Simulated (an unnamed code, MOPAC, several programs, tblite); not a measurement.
Energy against volume for BaCaS2, ordered on the rocksalt lattice (P4/mmm) with 4 atoms a cell, at fixed shape and fractional coordinates, computed by several methods (PBE and r2SCAN, where shown, with plane waves in the unnamed code); the cell shown is that of r2SCAN. With free coordinates or axes held, a curve is too stiff, and on another method's shape its minimum isn't the method's own volume. It is tetragonal, P4/mmm (No. 123); a = 4.334 Å, c = 6.119 Å in the conventional setting, 28.73 Å³ an atom. Around Ca lie 6 S at 3.06 Å; around S lie 2 Ca at 3.06 Å and 4 Ba at 3.06 Å; around Ba lie 6 S at 3.06 Å; around S lie 2 Ba at 3.06 Å and 4 Ca at 3.06 Å. Computed, not measured; no magnetism was allowed, and whether the structure is a known phase isn't checked. Energies count from each curve's lowest point; fits are third-order Birch-Murnaghan.

```yaml
crystal:
  lattice:
    - [4.33376, 0.00000, 0.00000]
    - [0.00000, 4.33376, 0.00000]
    - [0.00000, 0.00000, 6.11864]
  atoms:
    - { symbol: Ca, position: [0.00000, 0.00000, 0.00000] }
    - { symbol: S, position: [0.00000, 0.00000, 0.50000] }
    - { symbol: Ba, position: [0.50000, 0.50000, 0.50000] }
    - { symbol: S, position: [0.50000, 0.50000, 0.00000] }
```

GFN2-xTB (tblite), on the shape of the cell shown, as a cluster of 32 atoms at the zone centre:

| V (Å³/atom) | E (meV/atom) |
| --- | --- |
| 25.282 | 6.14 |
| 27.006 | 6.25 |
| 28.729 | 11.49 |
| 30.453 | 0.00 |
| 32.177 | 21.64 |

This method gives a far smaller gap than DFT in a full basis, or none.
The points scatter about the fit by more than 0.3 meV an atom, so no fit is quoted.

PBE, on the shape of its own relaxed cell:
```
V (Å³/atom)  E (meV/atom)
     27.108         17.06
     27.973          4.02
     28.839          0.00
     29.704          3.67
     30.569         13.88
```
V₀ = 28.84 Å³ an atom and B₀ = 47 GPa.

r2SCAN, on the shape of its own relaxed cell:
```
V (Å³/atom)  E (meV/atom)
     27.006         18.17
     27.867          4.30
     28.729          0.00
     29.591          3.87
     30.453         14.71
```
V₀ = 28.73 Å³ an atom and B₀ = 50 GPa.

PM7 (MOPAC), on the shape of the cell shown, as a cluster of 32 atoms at the zone centre:
```tsv
V (Å³/atom)	E (meV/atom)
25.282	41.35
27.006	0.00
28.729	42.68
30.453	162.22
32.177	312.77
```
The points scatter about the fit by more than 0.3 meV an atom, so no fit is quoted.

light PBE (260 eV and a coarse mesh), on the shape of the cell shown:
```csv
V (Å³/atom),E (meV/atom)
26.431,54.58
27.580,15.89
28.729,4.00
29.878,0.00
31.028,12.23
32.177,31.43
```
The points scatter about the fit by more than 0.3 meV an atom, since at so low a cutoff the number of plane waves jumps with the volume, so no fit is quoted.

Spin-orbit coupling is left out.

Wall-clock times, where recorded: PBE single point in the unnamed code (11 runs, 4 atoms), 0.46 to 2.2 s each on 2 threads; r2SCAN single point in the unnamed code (5 runs, 4 atoms), 5.1 to 6.1 s each on 2 threads. They ran on Arm Neoverse V2. The hosts were shared, so the times are rough. The unnamed code was a development build.
